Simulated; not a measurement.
BeBr₂ in the fluorite structure was relaxed with 5 functionals in a PAW code, cell and atoms free, the symmetry of the start kept (meshes: PBE 8×8×8, r2SCAN 6×6×6, PBEsol 6×6×6, LDA 6×6×6, HSE06 4×4×4). (Calculated; spin-unpolarised; the phase may be known or hypothetical.)

The r2SCAN result:
```
Be Br
1.0
     0.00000    3.23828    3.23828
     3.23828    0.00000    3.23828
     3.23828    3.23828    0.00000
Be Br
1 2
Direct
  0.00000 0.00000 0.00000
  0.25000 0.25000 0.25000
  0.75000 0.75000 0.75000
```

Space group Fm-3m (No. 225), cubic; conventional cell a = 6.477 Å, 22.64 Å³ an atom. Be is surrounded by 8 Br at 2.80 Å; Br is surrounded by 4 Be at 2.80 Å.

Q: How does the cell change with PBE?

A: a = 6.484 Å; the volume differs by +0.4 % from r2SCAN's. Be is surrounded by 8 Br at 2.81 Å; Br is surrounded by 4 Be at 2.81 Å.

Q: What lattice does LDA give?

A: a = 6.335 Å; the volume differs by -6.4 % from r2SCAN's. Be is surrounded by 8 Br at 2.74 Å; Br is surrounded by 4 Be at 2.74 Å.

Q: Held at the r2SCAN cell, what mean stress do LDA and PBE find, and does its sign point to their own minimum?

A: Yes. LDA -3.33 GPa, and its relaxed volume is -6.4 % from r2SCAN's; PBE +0.18 GPa, and its relaxed volume is +0.4 % from r2SCAN's. Compression counts positive, so a positive stress asks for a larger cell.

Wall times with 3 atoms in the input: LDA single point, 2.3 s; PBE band structure, 7.8 s; PBEsol relaxation, 8.6 s; LDA relaxation, 9.4 s; r2SCAN relaxation, 32 s; PBE relaxation, 36 s; HSE06 relaxation, 67 s. They ran on 2 threads of Intel Xeon at 2.5 GHz (Skylake/Cascade Lake). The times give a sense of scale, and aren't a controlled comparison. The hosts were shared, and the program was a development build.
